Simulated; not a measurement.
## Relaxing MoAu₃

The calculation used an electronic-structure code, DFT PBE, scalar-relativistic, plane waves, PAW. Cutoff 420 eV, Γ-centred k mesh, Gaussian smearing, no spin polarisation in the final step.

This is the end of a relaxation of cell and atoms.

```xyz
4
Lattice="4.7294 0.0000 0.0000 -2.3647 4.0958 0.0000 0.0000 0.0000 5.0847" Properties=species:S:1:pos:R:3 pbc="T T T"
Mo    0.0000    0.0000    0.0000
Au    0.0000    0.0000    2.5424
Au    0.0000    2.7305    0.0000
Au    2.3647    1.3653    0.0000
```

Energies over the elements count from the elements' standard structures at the same level, with no empirical corrections.

What space group does it have?

P6/mmm (No. 191). Conventional cell: a = 4.729 Å, c = 5.085 Å. Around Mo lie 2 Au at 2.54 Å and 6 Au at 2.73 Å; Au on Wyckoff site b (1 atom of the primitive cell) has 2 Mo at 2.54 Å; around Au on Wyckoff site c (2 atoms of the primitive cell) lie 3 Mo at 2.73 Å and 3 Au at 2.73 Å.

How far does it lie from the elements in energy?

0.75 eV/atom.

Is it a metal?

Yes, bands cross the Fermi level on the 12×12×10 mesh.

The final run used a 12×12×10 mesh on its 4-atom cell and 0.10 eV smearing. For metals, differences of a few meV/atom aren't resolved. Spin–orbit coupling is left out. The cell came from a trial start, so MoAu₃ may not exist in this structure.

Cost: 3 runs of about 2.3 core-minutes in all, on Arm Neoverse V1 (shared hosts).